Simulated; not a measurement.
Input

```yaml
crystal:
  lattice:
    - [2.7788353494, 0.0, 0.0]
    - [-1.3894176747, 2.4065420055, 0.0]
    - [0.0, 0.0, 9.1902524092]
  atoms:
    - { symbol: Pd, position: [0.0, 1.0, 1.0], spin: 0.5 }
    - { symbol: Pd, position: [0.0, 1.0, 0.5], spin: 0.5 }
    - { symbol: Pd, position: [0.3333333333, 0.6666666667, 0.25], spin: 0.5 }
    - { symbol: Pd, position: [0.6666666667, 0.3333333333, 0.75], spin: 0.5 }
hamiltonian:
  xc: pbe
  pseudopotentials:
    kind: paw
    paw:
      Pd: "pseudopotentials/Pd.paw"
basis:
  ecutwfc: 420
  fft_grid_basis: typed
kpoints:
  mp_grid: { grid: [17, 17, 5], shift: [0, 0, 0] }
magnetization:
  spin_polarized: true
scf:
  occupations: { method: fermi_dirac, width: 0.05 }
```

Terminal output

```
Engine: dft, x86_64-unknown-linux-gnu
Pseudopotentials: kind: paw
Pseudopotential: Pd, paw, valence charge 18, recommended cutoff 420 eV (normal) 
Functional definition: PBE
  parameter kappa = 0.804
  parameter beta = 0.06672455060314922
  exchange = pbe_x(kappa = kappa, mu = beta*pi^2/3)
  correlation = pbe_c(beta = beta)
Crystal: 4 atoms, lattice volume = 61.459 Å³
Basis set: ecut = 420 eV, 1195 PW (Γ)
Bands: 45, of which v1, the nominal top of the filled ones, is band 36 counted from 1 (35 counted from 0)
Symmetry: 24 space group operations
Space group: P63/mmc (ITA 194), of the structure as read, at distance tolerance 3.9e-5 Å
Magnetic group: BNS 194.263 (UNI 1493), of the structure as read, at distance tolerance 3.9e-5 Å
k-points: 99 of 1445
Non-local potential: Pd, projectors of the file, l = 0: 2, l = 1: 2, l = 2: 2, l = 3: 1
PAW form: soft (Blöchl's): semilocal exchange-correlation on the pseudo side does not see the compensation charge
PAW one-centre angular grid: Pd, 590 points (default); XC on 64 Gauss nodes
Initial density: superposition of atomic densities (chi_scale 0.1, normalization cell)
Starting moments: Σ|m| = 2 μB on 4 of 4 sites
Initial wavefunctions: pseudopotential atomic-orbital guess
Functional: x = pbe(κ = 0.804, μ = 0.2195149727645171), c = pbe(β = 0.06672455060314922)
SCF iter   1: F=—  HF=-27895.074283 eV  |F-HF|=—  |Δ(HF+E_count)|=         —  Δρ=8.21e-2 (↑8.21e-2 ↓7.02e-2)  dr2=1.44e1  dr2_m=5.55e-2  M=1.485 μB ∫|m|=1.517 μB  β_m=0.30  ethr=3.10e-3  ⟨swp⟩=6.2  Hψ=33843  notcnv=0  defer=78
spin=Collinear: Kerker preconditioning applied to the charge; magnetization (m = ρ↑ − ρ↓) channel mixes plain (no charge-response kernel on spin).
SCF iter   2: F=—  HF=-27892.565189 eV  |F-HF|=—  |Δ(HF+E_count)|=    2.51e0  Δρ=4.73e-2 (↑4.73e-2 ↓4.13e-2)  dr2=4.85e0  dr2_m=2.67e-2  M=1.473 μB ∫|m|=1.522 μB  β_m=0.30  ethr=3.10e-3  ⟨swp⟩=2.0  Hψ=15330  notcnv=0  defer=450
spin-set hold released at iteration 2 (site moments show no strong build): the magnetisation degrees of freedom join the quasi-Newton model from the next iteration; the mixer history was kept
SCF iter   3: F=—  HF=-27891.365598 eV  |F-HF|=—  |Δ(HF+E_count)|=    1.20e0  Δρ=1.75e-2 (↑1.29e-2 ↓1.75e-2)  dr2=2.13e-1  dr2_m=1.18e-2  M=1.475 μB ∫|m|=1.535 μB  β_m=0.30  ethr=3.10e-3  ⟨swp⟩=2.4  Hψ=14545  notcnv=0  defer=452
SCF iter   4: F=—  HF=-27891.365639 eV  |F-HF|=—  |Δ(HF+E_count)|=   4.07e-5  Δρ=6.92e-3 (↑5.61e-3 ↓6.92e-3)  dr2=2.13e-2  dr2_m=1.56e-2  M=1.500 μB ∫|m|=1.554 μB  β_m=0.43  ethr=2.96e-4  ⟨swp⟩=2.0  Hψ=17813  notcnv=0  defer=540
SCF iter   5: F=—  HF=-27891.374844 eV  |F-HF|=—  |Δ(HF+E_count)|=   9.20e-3  Δρ=4.37e-3 (↑3.49e-3 ↓4.37e-3)  dr2=7.45e-3  dr2_m=6.70e-3  M=1.472 μB ∫|m|=1.539 μB  β_m=0.67  ethr=2.95e-5  ⟨swp⟩=1.8  Hψ=10769  notcnv=0  defer=540
SCF iter   6: F=—  HF=-27891.381421 eV  |F-HF|=—  |Δ(HF+E_count)|=   6.58e-3  Δρ=3.67e-3 (↑2.06e-3 ↓3.67e-3)  dr2=2.76e-2  dr2_m=1.04e-3  M=1.434 μB ∫|m|=1.517 μB  β_m=0.58  ethr=1.03e-5  ⟨swp⟩=2.0  Hψ=12267  notcnv=0  defer=540
SCF iter   7: F=—  HF=-27891.380122 eV  |F-HF|=—  |Δ(HF+E_count)|=   1.30e-3  Δρ=4.18e-4 (↑4.18e-4 ↓3.76e-4)  dr2=1.35e-4  dr2_m=4.59e-5  M=1.411 μB ∫|m|=1.501 μB  β_m=0.79  ethr=1.03e-5  ⟨swp⟩=2.2  Hψ=11992  notcnv=0  defer=540
SCF iter   8: F=—  HF=-27891.380216 eV  |F-HF|=—  |Δ(HF+E_count)|=   9.36e-5  Δρ=1.91e-4 (↑1.53e-4 ↓1.91e-4)  dr2=1.40e-5  dr2_m=1.39e-5  M=1.395 μB ∫|m|=1.483 μB  β_m=0.89  ethr=1.88e-7  ⟨swp⟩=2.0  Hψ=10409  notcnv=0  defer=540
SCF iter   9: F=—  HF=-27891.380226 eV  |F-HF|=—  |Δ(HF+E_count)|=   1.06e-5  Δρ=1.08e-4 (↑8.75e-5 ↓1.08e-4)  dr2=9.52e-7  dr2_m=5.12e-6  M=1.386 μB ∫|m|=1.472 μB  β_m=0.95  ethr=1.95e-8  ⟨swp⟩=2.0  Hψ=11601  notcnv=0  defer=540
SCF iter  10: F=—  HF=-27891.380233 eV  |F-HF|=—  |Δ(HF+E_count)|=   6.90e-6  Δρ=4.49e-5 (↑4.49e-5 ↓2.88e-5)  dr2=9.74e-7  dr2_m=5.11e-7  M=1.375 μB ∫|m|=1.460 μB  β_m=0.97  ethr=1.32e-9  ⟨swp⟩=2.1  Hψ=15673  notcnv=0  defer=540
SCF iter  11: F=—  HF=-27891.380234 eV  |F-HF|=—  |Δ(HF+E_count)|=   5.81e-7  Δρ=9.09e-6 (↑7.73e-6 ↓9.09e-6)  dr2=5.80e-8  dr2_m=1.97e-8  M=1.372 μB ∫|m|=1.456 μB  β_m=0.99  ethr=1.39e-10  ⟨swp⟩=1.0  Hψ=23697  notcnv=0
SCF iter  12: F=—  HF=-27891.380234 eV  |F-HF|=—  |Δ(HF+E_count)|=   2.61e-8  Δρ=2.03e-6 (↑1.64e-6 ↓2.03e-6)  dr2=2.02e-9  dr2_m=1.23e-9  M=1.372 μB ∫|m|=1.455 μB  β_m=0.99  ethr=8.05e-11  ⟨swp⟩=2.0  Hψ=16847  notcnv=0
SCF iter  13: F=-27891.380234 eV  HF=-27891.380234 eV  |F-HF|=2.44e-10  |Δ(HF+E_count)|=   2.12e-9  Δρ=4.99e-7 (↑2.41e-7 ↓4.99e-7)  dr2=3.57e-10  dr2_m=2.33e-11  M=1.371 μB ∫|m|=1.455 μB  ethr=2.80e-12  ⟨swp⟩=2.5  Hψ=17295  notcnv=0
SCF 1 converged in 13 iterations: F = -27891.380234 eV  dr2 = 3.57e-10
SCF converged after 13 iterations
Magnetization: 1.3713 μB (36.6857 up, 35.3143 down)
Absolute magnetization: 1.4552 μB (∫|ρ↑−ρ↓|, with the PAW one-centre terms)
Spin contamination: 0.0039 ħ² per cell (⟨S²⟩ above its minimum at these occupations)
Per-site moments (μB) at R_I (Å): [(0.3500244437037272, 1.1462695816240214), (0.35002444370372715, 1.1462695816240214), (0.354017508524971, 1.1462695816240214), (0.3540175085249707, 1.1462695816240214)]
Free energy (F): -27891.380234 eV
Harris-Foulkes:  -27891.380234 eV  (|F-HF|=2.44e-10)
Internal energy: -27891.314146 eV  (E = F + TS)
E sigma→0 (E₀):  -27891.347190 eV
Entropy (-TS):   -0.066088 eV (-16.522 meV/atom)
Fermi energy:    18.779587 eV
--- Per-component energies (eV) ---
  E_band       = -611.546471
  E_kinetic    = 2052.448219
  E_local      = -7225.382120  (includes V_loc(G=0)·N_el)
  E_nonlocal   = 869.078183
  E_hartree    = 2927.592412
  E_xc         = -673.806516
  E_vxc        = -845.276944  (∫ρ·V_xc dr)
  E_paw        = -15000.939954  (= ΣΔE_a)
  E_vpaw       = -1317.599874  (= ΣTr[D̂ρ^β])
  E_aug_tail   = 0.000841  (compensation charges beyond the density's cutoff)
  E_ewald      = -10840.305212
  E_smearing   = -0.066088  (= −TS)
  E_closure    = 0.000000  (closes the sum)
  Σ components = -27891.380234   (vs F -27891.380234, Δ=0.00e0)
```

Launched by

```sh
dft run input.yaml --threads 1 --pin off --max-ram 3584MiB --backend cpu --events-out ev --progress --plain --runs-dir out
```

On 1 thread of Intel(R) Xeon(R) Platinum 8259CL CPU @ 2.50GHz (Skylake/Cascade Lake) (shared host) this took about 33 s of wall time and 33 s of CPU time.
